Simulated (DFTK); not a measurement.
This DFTK 0.8.2 run on TaC needs a look.

run.jl

```julia
using DFTK
using PseudoPotentialData
using Unitful, UnitfulAtomic
using LinearAlgebra, Printf
include("save.jl")
disable_threading()

# lattice vectors are the columns
lattice = austrip(1u"Å") * [       3.05152       -1.52576            0.0;
                      0.0        2.64269            0.0;
                      0.0            0.0        2.87834]
symbols   = [:Ta, :C]
positions = [[0.66667, 0.33333, 0.0],
             [0.33333, 0.66667, 0.5]]
pseudopotentials = PseudoFamily("dojo.nc.sr.pbe.v0_6.standard.upf")
elements = Dict(s => ElementPsp(s, pseudopotentials) for s in unique(symbols))
atoms    = [elements[s] for s in symbols]

build_model(lattice, positions; symmetries=true) =
    model_DFT(lattice, atoms, positions;
              functionals=PBE(),
              temperature=austrip(0.05u"eV"),
              smearing=Smearing.FermiDirac(),
              symmetries)
Ecut  = 41.0  # hartree
kgrid = [5, 5, 4]
tol   = 1e-6
to_GPa = ustrip(uconvert(u"GPa", 1u"hartree/bohr^3"))

model = build_model(lattice, positions)
basis = PlaneWaveBasis(model; Ecut, kgrid)
display(basis)
scfres = self_consistent_field(basis;
                               tol,
                               maxiter=50,
                               nbandsalg=AdaptiveBands(model; n_bands_converge=13))
display(scfres.energies)
@printf "Fermi level: %.6f eV\n" ustrip(auconvert(u"eV", something(scfres.εF, NaN)))
forces = compute_forces_cart(scfres)
println("Forces (eV/Å)")
for (s, f) in zip(symbols, forces)
    @printf "%-3s %12.6f %12.6f %12.6f\n" s ustrip.(auconvert.(u"eV/Å", f))...
end
stress = compute_stresses_cart(scfres)
println("Stress (GPa)")
display(round.(stress * to_GPa; digits=4))
println("Levels at the first k-point (eV): ", round.(ustrip.(auconvert.(u"eV", scfres.eigenvalues[1][1:scfres.n_bands_converge])); digits=4))
save_scf!(scfres; forces, stress)
```

Potentials or basis: dojo.nc.sr.pbe.v0_6.standard.upf.

Command:

```console
$ julia --threads=1 run.jl  # save.jl only writes the numbers to a file and isn't shown; printed stress counts tension as positive; times include loading and compiling
```

Output:

```text
ERROR: LoadError: ArgumentError: Invalid PseudoFamily identifier: dojo.nc.sr.pbe.v0_6.standard.upf
Stacktrace:
 [1] PseudoFamily(identifier::String)
   @ PseudoPotentialData pseudofamily.jl:30
 [2] top-level scope
   @ run.jl:15
 [3] include(mod::Module, _path::String)
   @ Base Base.jl:306
 [4] exec_options(opts::Base.JLOptions)
   @ Base client.jl:317
   [...]
in expression starting at run.jl:15
```

Task: How did it end, and where is the flaw?

Result: The program refused the input. The input holds a flaw that was put in on purpose: unknown pseudopotential family.

The PBE single point behind this (2 atoms in its input) lasted 16 s of wall time on one thread of AMD EPYC 7R43 (Zen 3). The host was shared with other jobs, which can slow a run.
